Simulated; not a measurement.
**How the vibrations of Ga$_{2}$AsN change with volume**

Theory: DFT PBE, scalar-relativistic, plane waves, PAW. Settings: 420 eV plane-wave cutoff, Γ-centred 12×12×12 mesh, Fermi-Dirac smearing of 0.15 eV. No spin polarisation. Phonons by linear response, acoustic sum rule imposed.

Relaxed structure:
Space group R3m:H (No. 160). a = 3.631 Å, b = 3.631 Å, c = 18.280 Å, α = 90.00°, β = 90.00°, γ = 120.00°
| atom | site | symmetry | x | y | z |
| --- | --- | --- | --- | --- | --- |
| Ga | 3a | 3m | 0.0000 | 0.0000 | 0.0167 |
| Ga | 3a | 3m | 0.3333 | 0.6667 | 0.1531 |
| As | 3a | 3m | 0.3333 | 0.6667 | 0.2894 |
| N | 3a | 3m | 0.0000 | 0.0000 | 0.1242 |

The cell was built by swapping an element in a database structure (itself possibly hypothetical) and relaxing; it need not be the stable form of this composition. In a metal, frequencies depend on the k mesh and the smearing, soft modes most.

Cells at 0.98 and 1.02 times the equilibrium volume were relaxed in shape and atoms as far as symmetry leaves them free; γ = −d ln ν / d ln V, modes matched by rank.

Question: Give the optical frequencies at Γ (cm⁻¹) at the three volumes and the mode Grüneisen parameters.

Answer:
```
0.98 V    V  1.02 V      γ  degeneracy
    79   81      82  -0.72           2
   229  224     219   1.08           1
   267  261     256   1.06           2
   271  264     257   1.33           1
   331  316     302   2.28           2
   543  534     525   0.83           1
```

Question: What pressures hold the two strained cells, and what bulk modulus follows?

Answer: 1.78 GPa at 0.98 V and -1.59 GPa at 1.02 V, so B = −dP/d ln V ≈ 84 GPa.

Wall time of the runs, where recorded: PBE fixed-volume relaxation (2 runs, 4 atoms), 68 to 77 s each; PBE cell relaxation (4 atoms), 83 s; PBE phonon run (3 runs), 9.9 to 14 min each. They ran on 2 threads of Intel Xeon Platinum 8488C (Sapphire Rapids) or virtual AMD Turin (Zen 5). Launch command: `dft run input.yaml --threads 2 --pin off --max-ram 6144MiB --backend cpu --events-out ev --progress --plain --runs-dir out`. Each time covers all that its run computed. The hosts were shared with other jobs. The program was a development build.
